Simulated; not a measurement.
# CaFe2P2 (ThCr2Si2-type structure)

Computed with an electronic-structure code (plane waves, PAW, 420 eV cutoff): PBE, scalar-relativistic, collinear spin, Γ-centred 10×10×10 mesh, 0.05 eV Gaussian smearing; PAW files: the program's generated set soft_2.

```
Ca Fe P
1.0
    -1.91351    1.91351    4.95743
     1.91351   -1.91351    4.95743
     1.91351    1.91351   -4.95743
Ca Fe P
1 2 2
Cartesian
  0.0000 0.0000 0.0000
  0.0000 1.9135 2.4787
  1.9135 0.0000 2.4787
  0.0000 0.0000 3.5626
  0.0000 0.0000 6.3523
```

The start was a prototype's sites filled with these elements; the Crystallography Open Database holds the compound in this structure.

Magnetic state: non-magnetic, site spin moments none.

The run above is the reference. The same cell was run again with other input settings; several of them aren't fit for production, so the rows show the settings' effect and aren't properties of the material.

| keys changed | outcome | ΔE (meV/atom) | P (GPa) | gap on the mesh (eV) | cell moment (μB) | largest force component (eV/Å) | SCF iterations | rough core-seconds | new warnings |
| --- | --- | --- | --- | --- | --- | --- | --- | --- | --- |
| none (reference) | converged | 0.0 | 0.0 | metal | 0.00 | 0.001 | – | – | – |
| basis.ecutwfc: 420 → "300 eV" | converged | 199.3 | 0.6 | metal | 0.00 | 0.136 | 12 | 40 | cutoff below recommended |
| basis.ecutwfc: 420 → "44.1 Ry" | converged | -1.4 | 0.0 | metal | 0.00 | 0.001 | 12 | 80 | – |
| basis.ecutwfc: 420 → "14.7 Ry"; scf.initial_density.chi_scale: 0.0; scf.mixing.algorithm: "anderson"; scf.mixing.beta: 0.1 | converged | 6996.7 | 9.7 | metal | 0.00 | 0.830 | 42 | 80 | cutoff below recommended |
| scf.eigensolver.kind: "davidson" | converged | 0.0 | 0.0 | metal | 0.00 | 0.001 | 13 | 70 | – |

ΔE is the energy with the smearing extrapolated to zero. It is left out where the change alters the Hamiltonian or the spin treatment. The varied runs start from atomic densities (corrected by the program's trained start where that serves), with the default search for lower states unless a row changes it.

(1) What happens with these changes: hamiltonian.pseudopotentials: {"kind": "nc"}?

(2) What happens with these changes: kpoints.mp_grid.grid: [10, 10, 10] → [5, 5, 5]; scf.algorithm: "density_mixing"?

Answers:

(1) outcome converged, P (GPa) -10.4, gap on the mesh (eV) metal, cell moment (μB) 0.00, largest force component (eV/Å) 1.534, SCF iterations 15, rough core-seconds 40, new warnings cutoff below recommended.

(2) outcome converged, ΔE (meV/atom) 4.3, P (GPa) -0.1, gap on the mesh (eV) metal, cell moment (μB) 0.00, largest force component (eV/Å) 0.023, SCF iterations 15, rough core-seconds 12.

Changing scf.eigensolver.kind only steers the path to self-consistency, so the energy stays within 0.5 meV/atom.

Other pseudopotential files need their own cutoff; where it is too low, pressure and moments show the cutoff and not the files.

3 further runs (cut off, refused for memory, with changed atoms or starts, or in doubt) are left out.

Hardware used for the timed runs behind this: 4 threads of AMD EPYC 7R43 (Zen 3). The hosts were shared, and the program was a development build.
